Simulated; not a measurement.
# Two states of VO2

```yaml
crystal:
  lattice:
    - [4.65003, 0.00000, 0.00000]
    - [0.00000, 4.65003, 0.00000]
    - [0.00000, 0.00000, 3.05671]
  atoms:
    - { symbol: V, position: [0.00000, 0.00000, 0.00000] }
    - { symbol: V, position: [0.50000, 0.50000, 0.50000] }
    - { symbol: O, position: [0.30400, 0.30400, 0.00000] }
    - { symbol: O, position: [0.69600, 0.69600, 0.00000] }
    - { symbol: O, position: [0.80400, 0.19600, 0.50000] }
    - { symbol: O, position: [0.19600, 0.80400, 0.50000] }
```

Method: r2SCAN, with U_eff = 6.59 eV on V d (all-electron-ortho-atomic projectors); PAW, plane waves to 500 eV, 5×5×8 Γ-centred mesh, fermi-dirac occupations (width 0.0514 eV), atoms fixed.

State A: V1 up, V2 up (collinear spin). State B: V1 up, V2 down (collinear spin).

Task: Compare the two self-consistent states.

Result: State A is lower by 9.7 meV an atom at zero smearing.

```tsv
state	free energy (meV/atom)	largest moment in a small sphere (μB)	net moment (μB/cell)	gap on mesh (eV)	pressure (GPa)	largest force (eV/Å)
A	0.0	1.02	2.00	0.76	-18.2	0.14
B	9.7	0.94	0.00	1.74	-18.6	0.17
```

Origin: a known structure type with other elements, at an estimated volume, so it need not be a known compound. Caveats: atoms or cell far from equilibrium; an odd or shifted mesh can miss the band edges, so this level's true gap may be smaller.

Run times: of two timed runs behind this (inputs of 6 atoms), the shorter took 83 s of wall time and the longer 1.7 min, on one thread (processor not recorded). The program was a development build.
